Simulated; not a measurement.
## Ca3P2O8 — ⁴³Ca NMR of the central transition

Cell: an entry of the Crystallography Open Database (COD), its atoms then relaxed with PBE in this cell.

Space group R-3m:H (No. 166); a = 5.2522, c = 18.6900 Å, γ = 120.00°.

| site | Wyckoff | site symmetry | x | y | z |
| --- | --- | --- | --- | --- | --- |
| Ca1 | 3a | -3m | 0.0000 | 0.0000 | 0.0000 |
| Ca2 | 6c | 3m | 0.0000 | 0.0000 | 0.2035 |
| P | 6c | 3m | 0.0000 | 0.0000 | 0.4050 |
| O6 | 6c | 3m | 0.0000 | 0.0000 | 0.3229 |
| O8 | 18h | .m | 0.8388 | 0.6776 | 0.4330 |

One atom of each set is listed; the run and its k-mesh use a cell of 13 atoms with edges of 6.93, 6.93, 6.93 Å.

All values are calculated (DFT, r2SCAN, plane waves and PAW, scalar-relativistic, 500 eV cutoff, Γ-centred 5×5×5 k-points, Fermi–Dirac smearing 0.02 eV), not measured.

⁴³Ca has I = 7/2 and Q = -40.80 mb (Pyykkö 2018); at 35.2 T its Larmor frequency is ν₀ = 101.0 MHz. Only the quadrupole interaction is simulated: positions count from each site's isotropic chemical shift, and J coupling is left out, as are shift anisotropy and dipolar coupling, which fast spinning averages.

(1) Simulate the second-order pattern (fast magic-angle spinning, Gaussian broadening 0.07 kHz) of site Ca1 (6 O at 2.43 Å).

Results:

(1) The calculation gives C_Q = 4.96 MHz and η = 0.00, so ν_Q = 0.354 MHz and the centre of gravity lies at -6.15 ppm (-0.621 kHz).

```
offset (kHz)  height
      -1.614       0
      -1.566       2
      -1.519       5
      -1.471       5
      -1.424       5
      -1.376       6
      -1.329       6
      -1.281       6
      -1.234       6
      -1.186       6
      -1.139       6
      -1.091       7
      -1.044      10
      -0.996      40
      -0.949      80
      -0.901      64
      -0.853      50
      -0.806      44
      -0.758      41
      -0.711      40
      -0.663      39
      -0.616      39
      -0.568      39
      -0.521      41
      -0.473      43
      -0.426      46
      -0.378      51
      -0.331      61
      -0.283      85
      -0.236     100
      -0.188      35
      -0.141       2
```

An axis of threefold or higher order runs through Ca1, so V_zz lies along it and η is zero.

The largest force is 0.6 eV/Å, so the atoms aren't at the calculated equilibrium and relaxing them would move these values.

The run behind this (13 atoms in its input) took 31 s on one thread of Arm Neoverse V2. The command was `dft run input.yaml --threads 1 --pin off --max-ram 2560MiB --backend cpu --events-out ev --progress --plain --runs-dir out`. The host was shared, so the time is rough. The program was a development build.
